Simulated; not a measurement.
Computed with an electronic-structure code, DFT PBE, scalar-relativistic, plane waves, PAW. All cells share a 420 eV cutoff and Γ-centred k meshes spaced about 0.3 Å⁻¹ or finer (0.25 for metals, 2π included). Spin is collinear.

Temperature and zero-point effects are left out.

Compare these two cells of MnAl₂B₃, each relaxed at this level.

1. (parallel moments up to 0.9 μB)

Space group Cmcm (No. 63). a = 9.748 Å, b = 7.677 Å, c = 2.973 Å, α = 90.00°, β = 90.00°, γ = 90.00°
| atom | site | symmetry | x | y | z |
| --- | --- | --- | --- | --- | --- |
| Mn | 4c | m2m | 0.5000 | 0.3563 | 0.2500 |
| Al | 8g | ..m | 0.6615 | 0.1523 | 0.7500 |
| B | 8g | ..m | 0.8400 | 0.0592 | 0.2500 |
| B | 4c | m2m | 0.5000 | 0.0625 | 0.2500 |

2. (parallel moments up to 1.4 μB)

Space group Cmcm (No. 63). a = 3.220 Å, b = 7.747 Å, c = 8.919 Å, α = 90.00°, β = 90.00°, γ = 90.00°
```
atom  site  symmetry       x       y       z
  Mn    4c       m2m  0.5000  0.3680  0.7500
  Al    8f       m.. 0.5000  0.3452  0.4090
   B    8f       m.. 0.0000  0.4426  0.9151
   B    4c       m2m  0.0000  0.4343  0.2500
```

Task: Which placement of the atoms is lower in energy, and by how much?

Result: Cell 2 is lower, by 30 meV/atom. The two share one framework of sites and differ in which element sits where. Cell 1 has space group Cmcm (No. 63), 9.3 Å³/atom and no gap on its mesh; cell 2 has space group Cmcm (No. 63), 9.3 Å³/atom and no gap. Counting B atoms around Al and Mn (those within 1.25 times the shortest such distance or 1.15 times the sum of covalent radii, 1.27 where that leaves under three), cell 1 and cell 2 both have Mn 7, Al 7. Cell 1 and cell 2 both hold B–B chains. In cell 1, around Mn lie 7 B at 2.20–2.26 Å, 2 Mn at 2.66 Å and 4 Al at 2.67 Å; Al has 7 B at 2.21–2.40 Å and 2 Mn at 2.67 Å; around B on a site of symmetry m lie 2 B at 1.74 Å, 3 Mn at 2.20–2.25 Å, 1 Al at 2.21 Å and 3 Al at 2.38–2.40 Å; 1 more site not described. In cell 2, Mn is surrounded by 7 B at 2.22–2.34 Å and 6 Al at 2.64–2.71 Å; Al has 7 B at 2.23–2.37 Å, 3 Mn at 2.64–2.71 Å and 3 Al at 2.72–2.84 Å; around B on a site of symmetry m lie 2 B at 1.75–1.76 Å, 5 Al at 2.23–2.37 Å and 2 Mn at 2.26 Å; 1 more site not described. Both come from invented guesses.

Another magnetic order may lie lower.

Time and hardware: 4 of the runs behind this (PBE cell relaxation; inputs of 12 atoms) needed 53 s to 3.6 min of wall time each, on one thread of Intel Xeon 6975P-C (Granite Rapids). Launch command: `dft run input.yaml --threads 1 --pin off --max-ram 2560MiB --backend cpu --events-out ev --progress --plain --runs-dir out`. The hosts were shared with other jobs. The program was a development build.
